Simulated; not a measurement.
# 4 guesses for Si₂Sn and where they end

Method: DFT PBE, scalar-relativistic, plane waves, PAW. Settings: cutoff 420 eV, Γ-centred meshes spaced at most about 0.3 Å⁻¹, and about 0.25 Å⁻¹ or finer for metals (2π included), Gaussian smearing. No spin polarisation in the final relaxations.

Each guess was relaxed in cell and atoms at zero pressure, within the symmetry of its start. All energies are static (0 K, no zero-point motion). Coordination counts Si atoms around Sn (those within 1.25 times the shortest such distance or 1.15 times the sum of covalent radii; a plus sign parts nearer from farther groups; the shortest distance is added where it is long for a bond). For orderings, «n of Z unlike» gives the unlike atoms among the Z nearest shared sites at the start, averaged over those sites.

```
guess                             made from  start group  V start (Å³/atom)  end group  V end (Å³/atom)  coordination at the end  gap on mesh (eV)  E over the lowest end (meV/atom)
    1  Si/Sn on hcp sites, 6.0 of 12 unlike        P-62m               19.5      P-62m             20.6          Sn 9 from 3.1 Å                 0                               210
    2  Si/Sn on hcp sites, 4.0 of 12 unlike        P-6m2               19.5          ?                ?                        ?                 ?                                 ?
    3  Si/Sn on fcc sites, 5.3 of 12 unlike         C2/m               19.5       C2/m             20.1         Sn 10 from 3.0 Å                 0                               115
    4  Si/Sn on hcp sites, 4.0 of 12 unlike     P6_3/mmc               19.5   P6_3/mmc             21.6          Sn 8 from 3.1 Å                 0                                 0
```

Guess 2 as it starts:

Space group P-6m2 (No. 187). a = 3.060 Å, b = 3.060 Å, c = 14.418 Å, α = 90.00°, β = 90.00°, γ = 120.00°
```tsv
atom	site	symmetry	x	y	z
Si	1b	-6m2	0.0000	0.0000	0.5000
Si	1c	-6m2	0.3333	0.6667	0.0000
Si	2h	3m.	0.3333	0.6667	0.3333
Sn	2g	3m.	0.0000	0.0000	0.8333
```

Question: Predict the end of this guess and its energy over the lowest end.

Answer: It ends in space group P-6m2 (No. 187), with a = 3.662 Å, c = 10.785 Å, 20.9 Å³/atom and no gap. It lies 111 meV/atom over the lowest end, above guess 4 and within the noise of guess 3. Counting Si atoms around Sn, this end has Sn 3+3 and the lowest (guess 4) has Sn 8 from 3.1 Å.

```
CELL_PARAMETERS angstrom
3.66181 0.00000 0.00000
-1.83090 3.17122 0.00000
0.00000 0.00000 10.78471
ATOMIC_POSITIONS crystal
Si 0.33333 0.66667 0.50000
Si 0.66667 0.33333 0.00000
Si 0.66667 0.33333 0.37310
Si 0.66667 0.33333 0.62690
Sn 0.33333 0.66667 0.83173
Sn 0.33333 0.66667 0.16827
```

The zero of energy is the elements' standard structures at the same level; no fitted shifts are applied. The references include grey tin.

Question: Is the lowest end bound against the elements?

Answer: No: its formation energy is +0.27 eV/atom. A positive value: parting into the elements would lower its energy.

The k mesh leaves some 4 meV/atom of noise in the energy of each metallic cell. Cells relaxed within their symmetry can be saddle points. A lower structure may well exist outside this small set. Some types were kept out of the candidates beforehand, so the set may lack a known form.

Time and hardware: 4 of the runs behind this (PBE cell relaxation; inputs of 3 to 6 atoms) took 61 s to 5.7 min of wall time each, on one thread of Intel Xeon at 2.5 GHz (Skylake/Cascade Lake). Launch command: `dft run input.yaml --threads 1 --pin off --max-ram 2560MiB --backend cpu --events-out ev --progress --plain --runs-dir out`. The hosts were shared, so the times are rough. The program was a development build.
